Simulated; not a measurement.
Method: DFT PBE, scalar-relativistic, plane waves, PAW. All cells share a 420 eV cutoff and Γ-centred k meshes spaced at most about 0.3 Å⁻¹ (about 0.25 or finer for metals, 2π included). No spin polarisation.

Temperature and zero-point effects are left out.

Problem. Order these relaxed structures of Ti₃Si₂N₅ by energy, lowest first, with the energy over the lowest of them.
A.

```
Ti Si N
1.0
    -1.46476    1.46476   10.83219
     1.46476   -1.46476   10.83219
     1.46476    1.46476  -10.83219
Ti Si N
3 2 5
Cartesian
  0.0000 0.0000 6.3530
  0.0000 0.0000 15.3114
  0.0000 0.0000 10.8322
  0.0000 0.0000 19.3798
  0.0000 0.0000 2.2846
  0.0000 0.0000 17.5662
  0.0000 0.0000 4.0982
  0.0000 0.0000 13.0163
  0.0000 0.0000 0.0000
  0.0000 0.0000 8.6481
```

B.

```
Ti Si N
1.0
     1.42325    0.82171   12.72173
    -1.42325    0.82171   12.72173
     0.00000   -1.64342   12.72173
Ti Si N
3 2 5
Direct
  0.00000 0.00000 0.00000
  0.19750 0.19750 0.19750
  0.80250 0.80250 0.80250
  0.40068 0.40068 0.40068
  0.59932 0.59932 0.59932
  0.70752 0.70752 0.70752
  0.29248 0.29248 0.29248
  0.90556 0.90556 0.90556
  0.50000 0.50000 0.50000
  0.09444 0.09444 0.09444
```

Solution. B (0 meV/atom), A (163 meV/atom). Forms: B R-3m; A I4/mmm. Counting N atoms around Si and Ti (those within 1.25 times the shortest such distance or 1.15 times the sum of covalent radii, 1.27 where that leaves under three; a plus sign parts nearer from farther groups; a slash parts the counts of unlike sites): B has Ti 3+3/6, Si 6; A has Ti 6, Si 1+4. Both come from invented guesses.

Cells relaxed within their symmetry can be saddle points. Some structure types and database cells were kept out of the candidates from the start, so a known form may be missing.
